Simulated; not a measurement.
Method: DFT PBE, scalar-relativistic, plane waves, PAW, and for the lanthanide a 4f-in-core norm-conserving potential. Settings: cutoff 770 eV, Γ-centred meshes spaced at most about 0.3 Å⁻¹, and about 0.25 Å⁻¹ or finer for metals (2π included), Gaussian smearing. No spin polarisation.

All energies are static (0 K, no zero-point motion).

Two forms of Rb₄ErP were relaxed alike.

A.

```yaml
crystal:
  lattice:
    - [0.00000, 5.25764, 5.25764]
    - [5.25764, 0.00000, 5.25764]
    - [5.25764, 5.25764, 0.00000]
  atoms:
    - { symbol: Rb, position: [0.63474, 0.12175, 0.12175] }
    - { symbol: Rb, position: [0.12175, 0.12175, 0.12175] }
    - { symbol: Rb, position: [0.12175, 0.12175, 0.63474] }
    - { symbol: Rb, position: [0.12175, 0.63474, 0.12175] }
    - { symbol: Er, position: [0.50000, 0.50000, 0.50000] }
    - { symbol: P, position: [0.75000, 0.75000, 0.75000] }
```

B.

```yaml
crystal:
  lattice:
    - [-3.43345, 3.43345, 7.81161]
    - [3.43345, -3.43345, 7.81161]
    - [3.43345, 3.43345, -7.81161]
  atoms:
    - { symbol: Rb, position: [0.75000, 0.25000, 0.50000] }
    - { symbol: Rb, position: [0.25000, 0.75000, 0.50000] }
    - { symbol: Rb, position: [0.50000, 0.00000, 0.50000] }
    - { symbol: Rb, position: [0.00000, 0.50000, 0.50000] }
    - { symbol: Er, position: [0.00000, 0.00000, 0.00000] }
    - { symbol: P, position: [0.50000, 0.50000, 0.00000] }
```

Question: Which form is favoured at zero pressure, and by what margin per atom?

Answer: A is lower, by 21 meV/atom. A has space group F-43m (No. 216), 48.4 Å³/atom and no gap on its mesh; B has space group I4/mmm (No. 139), 61.4 Å³/atom and no gap. Counting Er or Rb atoms around P (for each partner element, those within 1.25 times its shortest distance or 1.15 times the sum of covalent radii, where it is the nearest in units of that sum or under 1.3; the shortest distance is added where it exceeds 1.18 times the sum of covalent radii), A has P 12 from 4.3 Å and B has P 4. The denser one is the lower, and pressure would at first widen the difference. Even the lower one lies +0.78 eV/atom against the reference forms of the elements (uncorrected), so neither is stable at this level. In A, Rb has 6 Rb at 3.62–3.81 Å, 3 P at 4.35 Å and 3 Er at 4.37 Å; Er is surrounded by 12 Rb at 4.37 Å and 4 P at 4.55 Å; around P lie 12 Rb at 4.35 Å and 4 Er at 4.55 Å. In B, around Rb on a site of symmetry -4m2 lie 2 Rb at 3.91 Å; around Er lie 4 Rb at 3.43 Å; P has 4 Rb at 3.43 Å; 1 more site not described. Both come from invented guesses. The lowest form computed isn't among them: it has space group P4/mmm (No. 123), 80.7 Å³/atom and lies 0.82 eV/atom below the best shown.

The k mesh leaves some 4 meV/atom of noise in the energy of each metallic cell. Cells relaxed within their symmetry can be saddle points. Some candidate types were left out of the draw beforehand, so a known form may be missing.

The lanthanide is trivalent by construction, without f bands, f moments or other valences.
